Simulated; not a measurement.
# Does the structure type survive?

The calculation used an electronic-structure code, DFT PBE, scalar-relativistic, plane waves, PAW. Settings: cutoff 420 eV, Γ-centred meshes no coarser than 0.19 Å⁻¹ for metals and 0.3 Å⁻¹ for insulators (2π included), Gaussian smearing.

Each formula is placed on the named type at a guessed volume, then cell and atoms relax at zero pressure without lowering the symmetry. Keeping the type says nothing about stability against other structures or lower symmetry. Neighbours of unlike kind are counted within 25 % of the shortest distance of their pair. The atoms listed around a site end at a clear gap in distance instead, so their number can differ.

No dispersion correction is applied, so the spacing between layers, chains or molecules is poorly fixed, and with it the volume and density. Spin–orbit coupling is left out.

Run without spin polarisation, though moments may exist and would change the cell: Te3Pd.

Q: Does Te3Pd keep the Li3N type (P6/mmm, No. 191), with Pd for N, Te for Li?

A: Yes: a = 5.310 Å, c = 5.163 Å. Te on Wyckoff site b (1 atom of the primitive cell) has 2 Pd at 2.58 Å; Te on Wyckoff site c (2 atoms of the primitive cell) has 3 Pd at 3.07 Å and 3 Te at 3.07 Å; Pd is coordinated by 2 Te at 2.58 Å and 6 Te at 3.07 Å.

Q: Does Cd2S3 keep the A-type sesquioxide type (P-3m1, No. 164), with Cd for La, S for O?

A: No. It keeps the space group, but the neighbours change from Cd 7 S; S 4.7 Cd to Cd 6 S; S 4 Cd, with a = 3.858 Å, c = 8.276 Å. Cd is coordinated by 3 S at 2.61 Å and 3 S at 2.78 Å; S on Wyckoff site a (1 atom of the primitive cell) is coordinated by 6 Cd at 2.78 Å; around S on Wyckoff site d (2 atoms of the primitive cell) lie 3 Cd at 2.61 Å.

Cost: 2 runs of about 3.8 core-minutes in all, on AMD EPYC 7R43 (Zen 3), Intel Xeon 6975P-C (Granite Rapids) (shared hosts).